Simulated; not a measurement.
Computed with an electronic-structure code, DFT PBE, scalar-relativistic, plane waves, PAW. All cells share a 420 eV cutoff and Γ-centred k meshes spaced at most about 0.3 Å⁻¹ (2π included). No spin polarisation in the final relaxations.

These are static total energies at zero pressure.

Compare these two cells of SnGe₃O₄, each relaxed at this level.

A.

```xyz
8
Lattice="3.6904 0.0000 0.0000 0.0000 3.6904 0.0000 0.0000 0.0000 9.3928" Properties=species:S:1:pos:R:3 pbc="T T T"
Sn    0.0000    0.0000    5.8350
Ge    0.0000    0.0000    1.0570
Ge    1.8452    1.8452    3.5883
Ge    1.8452    1.8452    8.4212
O     1.8452    0.0000    0.0329
O     1.8452    0.0000    4.6057
O     0.0000    1.8452    0.0329
O     0.0000    1.8452    4.6057
```

B.

```xyz
8
Lattice="-2.6040 2.6040 4.7557 2.6040 -2.6040 4.7557 2.6040 2.6040 -4.7557" Properties=species:S:1:pos:R:3 pbc="T T T"
Sn    0.0000    0.0000    3.5989
Ge    0.0000    2.6040    1.3343
Ge    2.6040    0.0000    1.3343
Ge    0.0000    0.0000    8.1174
O     1.2804   -1.2804    7.1040
O    -1.2804    1.2804    7.1040
O     1.3235    1.3235    2.3484
O     1.2804    1.2804    7.1040
```

Task: Which placement of the atoms is lower in energy, and by how much?

Result: B is lower, by 8 meV/atom. The two share one framework of sites and differ in which element sits where. A has space group P4mm (No. 99), 16.0 Å³/atom and a gap of 1.15 eV on its mesh; B has space group I4mm (No. 107), 16.1 Å³/atom and a gap of 1.12 eV. Counting O atoms around Ge and Sn (those within 1.25 times the shortest such distance or 1.15 times the sum of covalent radii, 1.27 where that leaves under three), A and B both have Sn 4, Ge 4. Both come from invented guesses. A third cell relaxed alike, in P1, lies 101 meV/atom below the lower of the two; the I4mm cell fell into it when its atoms were moved at random.

No dispersion correction is applied, so the spacing and binding between layers, chains or molecules are poorly described (P4mm, I4mm), and this can change margins and order among such cells. Kohn–Sham gaps at this level usually fall short of measured ones. Cells relaxed within their symmetry can be saddle points.

Run times: 3 of the runs behind this (PBE cell relaxation; inputs of 8 atoms) needed 5.1 to 16 min of wall time each, on one thread of Intel Xeon at 2.5 GHz (Skylake/Cascade Lake). Launch command: `dft run input.yaml --threads 1 --pin off --max-ram 2560MiB --backend cpu --events-out ev --progress --plain --runs-dir out`. The hosts were shared with other jobs. The program was a development build.
